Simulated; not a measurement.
Write the native input for the program that does the following.

| Property | Result |
| --- | --- |
| Task | single point |
| Functional | PBE |
| Potentials or basis | built-in PAW |
| Cutoff | 420 eV (not typed: the program's choice for these potentials) |
| k mesh | 10 × 10 × 10 |
| Occupations | fermi-dirac, width 0.05 eV |
| Spin | no spin polarisation |

Crystal: CoP.

```
Co P
1.0
     0.00000    2.31079    2.31079
     2.31079    0.00000    2.31079
     2.31079    2.31079    0.00000
Co P
1 1
Direct
  0.50000 0.50000 0.50000
  0.00000 0.00000 0.00000
```

The cell was built by a generator and needn't be a form met in nature.

These files were run (other wordings do the same):

input.yaml

```yaml
crystal:
  lattice:
    - [0.0, 2.31079, 2.31079]
    - [2.31079, 0.0, 2.31079]
    - [2.31079, 2.31079, 0.0]
  atoms:
    - { symbol: Co, position: [0.5, 0.5, 0.5] }
    - { symbol: P, position: [0.0, 0.0, 0.0] }
hamiltonian:
  xc: pbe
  pseudopotentials: { kind: paw }
kpoints:
  mp_grid: { grid: [10, 10, 10] }
scf:
  occupations: { method: fermi_dirac, width: 0.05 }
output:
  forces: true
  stress: true
  eigenvalues: true
```

Potentials or basis: built-in PAW.

Launch:

```sh
$ dft run input.yaml --threads 2 --pin off --max-ram 5632MiB --backend cpu --events-out ev --progress --plain --runs-dir out
```

It gave:

The pressure is 0.0 GPa and the band gap on the k mesh is none (metal or under the smearing width).

It took 0.64 s on 2 threads of Arm Neoverse V2 (shared host), peak memory 0.28 GiB.
